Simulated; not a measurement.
# Relaxing CaTa3

The calculation used DFT PBE, scalar-relativistic, plane waves, PAW. Cutoff 420 eV, Γ-centred k mesh, Gaussian smearing, no spin polarisation in the final step.

CaTa3 was placed on the BiF3 (D0_3) structure type (Fm-3m, No. 225), with Ca in place of Bi, Ta in place of F, at a guessed volume.

```yaml
crystal:
  lattice:
    - [0.00000, 3.54889, 3.54889]
    - [3.54889, 0.00000, 3.54889]
    - [3.54889, 3.54889, 0.00000]
  atoms:
    - { symbol: Ca, position: [0.00000, 0.00000, 0.00000] }
    - { symbol: Ta, position: [0.50000, 0.50000, 0.50000] }
    - { symbol: Ta, position: [0.25000, 0.25000, 0.25000] }
    - { symbol: Ta, position: [0.75000, 0.75000, 0.75000] }
```

Cell and atoms relax at zero pressure; the relaxation can't lower the symmetry of the start. After a coarse first stage the cell is made exact in the group found at 0.06 Å.

Formation energies are uncorrected and refer to the elements' standard structures at the same level.

Task: What does it relax into?

Result: It keeps Fm-3m (No. 225). The result has the BiF3 (D0_3) structure. Conventional cell: a = 6.875 Å. Ca is coordinated by 8 Ta at 2.98 Å and 6 Ta at 3.44 Å; Ta on Wyckoff site b (1 atom of the primitive cell) has 8 Ta at 2.98 Å and 6 Ca at 3.44 Å; around Ta on Wyckoff site c (2 atoms of the primitive cell) lie 4 Ca at 2.98 Å, 4 Ta at 2.98 Å and 6 Ta at 3.44 Å.

Space group Fm-3m (No. 225). a = 6.875 Å, b = 6.875 Å, c = 6.875 Å, α = 90.00°, β = 90.00°, γ = 90.00°
```json
{"atom": "Ca", "site": "4a", "symmetry": "m-3m", "x": "0.0000", "y": "0.0000", "z": "0.0000"}
{"atom": "Ta", "site": "4b", "symmetry": "m-3m", "x": "0.5000", "y": "0.0000", "z": "0.0000"}
{"atom": "Ta", "site": "8c", "symmetry": "-43m", "x": "0.2500", "y": "0.7500", "z": "0.7500"}
```

Task: What are its volume, energy, density and gap?

Result: The volume per atom is 20.31 Å³. The density is 11.92 g/cm³. The energy over the elements is 0.70 eV/atom and the gap on the 12×12×12 mesh is 0 eV (a metal).

The final run used a 12×12×12 mesh on its 4-atom cell and 0.10 eV smearing. For metals, differences of a few meV/atom aren't resolved. Spin–orbit coupling is left out. Symmetry constrained the relaxation, so the result can be a saddle point.

Cost: 3 runs of about 0.97 core-minutes in all, on Arm Neoverse V1 (shared hosts).